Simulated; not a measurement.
Method: DFT PBE, scalar-relativistic, plane waves, PAW. Cutoff 420 eV, Γ-centred meshes of about 0.25 Å⁻¹ or finer for metals and 0.3 Å⁻¹ for insulators (2π included), Gaussian smearing. No spin polarisation.

These relaxed cells of ScTaN₂ all derive from the rock-salt structure, more or less distorted, and differ in how Sc and Ta are arranged on its sites.

Cell 1.

```
CELL_PARAMETERS angstrom
3.14311 0.00000 0.00000
0.00000 3.14311 0.00000
0.00000 0.00000 4.40729
ATOMIC_POSITIONS crystal
Sc 0.00000 0.00000 0.00000
Ta 0.50000 0.50000 0.50000
N 0.00000 0.00000 0.50000
N 0.50000 0.50000 0.00000
```

Cell 2.

```
CELL_PARAMETERS angstrom
1.56336 0.90260 5.17215
-1.56336 0.90260 5.17215
0.00000 -1.80521 5.17215
ATOMIC_POSITIONS crystal
Sc 0.50000 0.50000 0.50000
Ta 0.00000 0.00000 0.00000
N 0.25188 0.25188 0.25188
N 0.74812 0.74812 0.74812
```

Cell 3.

```
CELL_PARAMETERS angstrom
-2.21221 2.21221 4.44714
2.21221 -2.21221 4.44714
2.21221 2.21221 -4.44714
ATOMIC_POSITIONS crystal
Sc 0.00000 0.00000 0.00000
Sc 0.75000 0.25000 0.50000
Ta 0.25000 0.75000 0.50000
Ta 0.50000 0.50000 0.00000
N 0.75112 0.75112 0.00000
N 0.50112 0.00112 0.50000
N 0.24888 0.24888 0.00000
N 0.99888 0.49888 0.50000
```

Question: Which ordering is lowest in energy, and how far above it lie the others?

Answer: Cell 2 (R-3m) is lowest; cell 3 (I4_1/amd) lies 15 meV/atom higher and cell 1 (P4/mmm) lies 43 meV/atom higher. Cell 2, 10.9 Å³/atom, no gap on its mesh: Sc has 6 N at 2.24 Å, 6 Sc at 3.13 Å and 6 Ta at 3.15 Å; Ta has 6 N at 2.20 Å, 6 Ta at 3.13 Å and 6 Sc at 3.15 Å; N is surrounded by 3 Ta at 2.20 Å and 3 Sc at 2.24 Å. Cell 3, 10.9 Å³/atom, no gap on its mesh: around Sc lie 6 N at 2.21 Å, 8 Ta at 3.13–3.14 Å and 4 Sc at 3.14 Å; Ta has 6 N at 2.21–2.23 Å, 8 Sc at 3.13–3.14 Å and 4 Ta at 3.14 Å; N has 3 Sc at 2.21 Å and 3 Ta at 2.21–2.23 Å. Cell 1, 10.9 Å³/atom, no gap on its mesh: Sc is surrounded by 6 N at 2.20–2.22 Å, 8 Ta at 3.13 Å and 4 Sc at 3.14 Å; around Ta lie 6 N at 2.20–2.22 Å, 8 Sc at 3.13 Å and 4 Ta at 3.14 Å; N on its first site has 2 Sc at 2.20 Å and 4 Ta at 2.22 Å; N on its second site is surrounded by 2 Ta at 2.20 Å and 4 Sc at 2.22 Å.

For metals, differences of a few meV/atom aren't resolved. Spin–orbit coupling, which can matter for Ta, is left out. Trial moments fell under 0.15 μB along the way in P4/mmm and I4_1/amd; another start might hold them. Cell 2 has imaginary phonons (to 69i cm⁻¹ on its k mesh, which matters in a metal), so it may be a saddle point. A kick in its own cell came back all the same. With atoms moved at random, cell 3 came back. Cell 1 had no clear such test and can be a saddle point. Other orderings may lie lower. Some structure types and database cells were kept out of the candidates from the start, so a known form may be missing.

Wall times, where recorded: PBE single point (3 runs, 4 to 8 atoms), 5.2 to 24 s each on one thread; PBE cell relaxation (3 runs, 4 to 8 atoms), 31 s to 1.7 min each on one thread; PBE phonon run, 28 min on 3 threads. They ran on Arm Neoverse V2. Launch command of the longest: `dft run input.yaml --threads 3 --pin off --max-ram 7680MiB --backend cpu --events-out ev --progress --plain --runs-dir out`. Each time covers all that its run computed. The hosts were shared with other jobs. The program was a development build.
